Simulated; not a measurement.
Level of theory: DFT PBE, scalar-relativistic, plane waves, PAW. All cells share a 420 eV cutoff and Γ-centred k meshes spaced at most about 0.3 Å⁻¹ (about 0.25 or finer for metals, 2π included). No spin polarisation.

Temperature and zero-point effects are left out.

Two forms of PdPtS₃ were relaxed alike.

A. Space group P-6m2 (No. 187), hexagonal, a = 3.890 Å, c = 8.948 Å. Pd is surrounded by 6 S at 2.48 Å; Pt has 3 S at 2.25 Å; S on a site of symmetry 3m has 1 S at 2.09 Å and 3 Pd at 2.48 Å; S on a site of symmetry -6m2 is surrounded by 3 Pt at 2.25 Å.

B. Space group P-6m2 (No. 187), hexagonal, a = 3.874 Å, c = 8.631 Å. Pd has 3 S at 2.24 Å; Pt is surrounded by 6 S at 2.48 Å; S on a site of symmetry 3m has 1 S at 2.16 Å and 3 Pt at 2.48 Å; around S on a site of symmetry -6m2 lie 3 Pd at 2.24 Å.

Question: Which arrangement of the elements on these sites is preferred, and by what margin?

Answer: A is lower, by 95 meV/atom. The two share one framework of sites and differ in which element sits where. A has space group P-6m2 (No. 187), 23.5 Å³/atom and no gap on its mesh; B has space group P-6m2 (No. 187), 22.4 Å³/atom and no gap. Counting S atoms around Pd and Pt (those within 1.25 times the shortest such distance or 1.15 times the sum of covalent radii), A has Pd 6, Pt 3 and B has Pd 3, Pt 6. A and B both hold S–S pairs. Even the lower one lies +0.12 eV/atom against the reference forms of the elements (uncorrected), so neither is stable at this level. Both come from invented guesses.

Weakly bound directions are ill-defined at this level, which has no dispersion term (P-6m2 at 23.5 Å³/atom, P-6m2 at 22.4 Å³/atom), and this can change margins and order among such cells. Spin–orbit coupling, which can matter for Pt, is left out.
